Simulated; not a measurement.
Na started on a Zn site and an O vacancy, 3.24 Å apart on the ideal sites in wurtzite ZnO, 95 atoms, charge 0

All numbers come from an electronic-structure code (PAW, plane waves, no spin–orbit coupling) at the single k point (¼, ¼, ¼) without its symmetry partners. The atoms were relaxed with PBEsol in a fixed cell; other functionals are single points on those atoms unless said otherwise. The valence top and gap of the host come from its small cell on a dense mesh, with the band extrema sought between the mesh points, lined up by the mean potential, PBEsol gap 0.70 eV, r²SCAN gap 1.24 eV.

Relaxed structure:

```
Zn O Na
1.0
     9.68977    0.00000    0.00000
     0.00000   11.18878    0.00000
     0.00000    0.00000   10.42904
Zn O Na
47 47 1
Cartesian
  1.5978 0.9178 2.6060
  1.6003 0.9251 7.8154
  9.6879 3.7375 2.6095
  0.0014 3.7294 7.8161
  4.8437 0.9187 2.6229
  4.8449 0.9236 7.8093
  3.1044 3.6472 2.6590
  3.1648 3.6827 7.8122
  1.6101 6.5326 2.6256
  1.6150 6.5300 7.8160
  9.6870 9.3157 2.6046
  9.6896 9.3158 7.8241
  8.0864 0.9230 2.6066
  8.0896 0.9254 7.8156
  6.5758 3.6545 2.6586
  6.5265 3.6824 7.8136
  4.8463 6.6863 2.6654
  4.8449 6.6123 7.8158
  3.2182 9.3400 2.6083
  3.2229 9.3417 7.8204
  8.0777 6.5319 2.6259
  8.0763 6.5304 7.8163
  6.4705 9.3429 2.6091
  6.4667 9.3418 7.8204
  0.0002 1.8804 5.1988
  9.6894 1.8716 10.4207
  3.2152 1.8368 5.1990
  3.2286 1.8319 10.4228
  1.6117 4.6640 5.2042
  1.6005 4.6756 10.4232
  9.6890 7.4566 5.2214
  9.6889 7.4572 10.4286
  6.4739 1.8367 5.1994
  6.4603 1.8321 10.4233
  4.8448 4.6631 9.9034
  3.2170 7.4899 5.2074
  3.2061 7.4768 10.4263
  1.5946 10.2550 5.2161
  1.6055 10.2568 10.4196
  8.0795 4.6641 5.2059
  8.0898 4.6755 10.4231
  6.4712 7.4907 5.2081
  6.4815 7.4770 10.4264
  4.8436 10.2424 5.2091
  4.8439 10.2502 10.4247
  8.0938 10.2558 5.2162
  8.0820 10.2575 10.4198
  9.6883 1.8774 1.9668
  0.0000 1.8718 7.1783
  3.2346 1.8444 1.9628
  3.2237 1.8407 7.1804
  1.6179 4.6776 1.9626
  1.6072 4.6697 7.1835
  9.6887 7.4518 1.9725
  0.0006 7.4577 7.1924
  6.4500 1.8501 1.9630
  6.4662 1.8407 7.1807
  4.8458 4.6647 7.6276
  3.2159 7.4591 1.9654
  3.2165 7.4780 7.1864
  1.6057 10.2521 1.9626
  1.6045 10.2543 7.1889
  8.0692 4.6771 1.9618
  8.0848 4.6698 7.1855
  6.4744 7.4633 1.9649
  6.4740 7.4776 7.1875
  4.8436 10.2482 1.9700
  4.8447 10.2487 7.1848
  8.0815 10.2574 1.9627
  8.0850 10.2545 7.1890
  1.5908 0.9115 4.5698
  1.6040 0.9276 9.7883
  0.0006 3.7374 4.5685
  9.6897 3.7321 9.7884
  4.8446 0.9185 4.5873
  4.8444 0.9230 9.7840
  3.1124 3.6491 4.5452
  3.1814 3.6943 9.8325
  1.6121 6.5339 4.5903
  1.6118 6.5304 9.7889
  9.6889 9.3085 4.5734
  9.6884 9.3161 9.7950
  8.0989 0.9122 4.5702
  8.0843 0.9283 9.7886
  6.5813 3.6472 4.5457
  6.5077 3.6951 9.8344
  4.8442 6.6911 4.5525
  4.8437 6.5881 9.8373
  3.2110 9.3566 4.5731
  3.2238 9.3352 9.7928
  8.0763 6.5342 4.5909
  8.0758 6.5305 9.7892
  6.4771 9.3576 4.5738
  6.4639 9.3355 9.7926
  4.8469 4.6705 5.3620
```

Chemical potentials μ are those of reference phases of the elements at zero temperature by the same functional (the usual solids, diamond for C, grey Sn, and the molecules H2, N2, O2, F2, Cl2, Br2 and S8).

| functional | E(defect) − E(host) − Σ nμ + q·E_VBM (eV) | monopole (eV) | alignment (eV) | formation energy at E_F = VBM (eV) | moment (μB) | wall time, shared host |
| --- | --- | --- | --- | --- | --- | --- |
| PBEsol | 4.56 | 0.00 | 0.00 | 4.56 | 1.0 | 8.9 s on NVIDIA GB200 (relaxation) |
| r²SCAN | 5.01 | 0.00 | 0.00 | 5.01 | 1.0 | 7.6 s on NVIDIA GB200 |

r²SCAN one-electron levels near the gap (the ten most localised at most), from the host's valence top:

| level (eV) | spin | filling | atoms sharing it | element of the atom with most weight |
| --- | --- | --- | --- | --- |
| -0.29 | up | 1.00 | 71.5 | spread |
| -0.28 | down | 1.00 | 72.3 | spread |
| -0.27 | up | 1.00 | 66.0 | spread |
| -0.26 | down | 1.00 | 62.8 | spread |
| -0.14 | up | 1.00 | 80.4 | spread |
| -0.13 | down | 1.00 | 80.6 | spread |
| -0.04 | up | 1.00 | 68.5 | spread |
| -0.03 | down | 1.00 | 68.0 | spread |
| 1.34 | up | 1.00 | 14.7 | Zn |

All elements are taken at their own reference at once; growth conditions shift these energies, within the limits that competing phases set.

One k point and a cell of this size can leave errors of several tenths of an eV in such numbers.
